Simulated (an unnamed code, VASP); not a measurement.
TiSe: VASP beside the unnamed code

The input INCAR:

```
SYSTEM = TiSe
PREC = Accurate
ENCUT = 520
EDIFF = 1E-6
ISMEAR = 0
SIGMA = 0.05
LREAL = .False.
LASPH = .True.
NELM = 150
ALGO = Normal
ISIF = 2
LWAVE = .False.
LCHARG = .False.
ISPIN = 2
MAGMOM = 0.79 0
LORBIT = 11
LMAXMIX = 4
GGA = PS
NBANDS = 20
```

File KPOINTS:

```
Automatic mesh
0
Gamma
  10 10 10
  0 0 0
```

File POSCAR:

```
TiSe
1.0
    0.0000000000      2.8505772220      2.8505772220
    2.8505772220      0.0000000000      2.8505772220
    2.8505772220      2.8505772220      0.0000000000
Ti Se
1 1
Direct
    0.0000000000      0.0000000000      0.0000000000
    0.2640322457      0.2359677543      0.2640322457
```

Input for the unnamed code:

```yaml
crystal:
  lattice:
    - [0.0, 2.850577222, 2.850577222]
    - [2.850577222, 0.0, 2.850577222]
    - [2.850577222, 2.850577222, 0.0]
  atoms:
    - { symbol: Ti, position: [0.0, 0.0, 0.0], spin: 0.79 }
    - { symbol: Se, position: [0.2640322457, 0.2359677543, 0.2640322457] }
basis:
  ecutwfc: 420
  ecutrho_ratio: 4
kpoints:
  mp_grid: { grid: [10, 10, 10] }
hamiltonian:
  xc: pbesol
scf:
  occupations: { method: gaussian, width: 0.05 }
  lower_state_search: "off"
output:
  forces: true
  stress: true
  eigenvalues: true
  populations: true
magnetization:
  spin_polarized: true
checkpoint:
  read: start.run
  write: ck
  compress: false
  write_wavefunctions: false
  write_every: 100000
```

Alike in both runs: task single point; functional PBEsol; k mesh 10 × 10 × 10; occupations gaussian, width 0.05 eV; collinear spin.

|  | VASP | unnamed code |
| --- | --- | --- |
| version | VASP 6.6.1 | unnamed code |
| potentials or method | VASP PAW PBE potentials, release 64 (Ti_sv, Se) | scalar-relativistic, plane waves, PAW |
| plane-wave cutoff (eV) | 520 | 420 |
| valence electrons in the cell | 18 | 28 |

```tsv
	VASP	unnamed code	unnamed code less VASP
gap on the k mesh at the Fermi level (eV)	none	none	-
pressure (GPa)	0.4	0.3	-0.16
largest component of the traceless stress (GPa)	3.78	3.75	-0.030
rms of the force components (eV/Å)	0.342	0.339	-0.0029
net moment per atom (μB)	0.49	0.49	-0.002
size of the moment on the site where the two differ most (μB)	0.80	0.72	-0.085
```

Site moments also hang on the region over which each program counts them. Atom by atom the forces differ by 0.003 eV/Å (rms over components). A gap of «none» marks a metal or a gap that the smearing closes. The two sets of potentials don't hold the same shells in valence.

Caveats: the PAW data sets were made with another functional, which shifts forces and pressure a little (VASP).
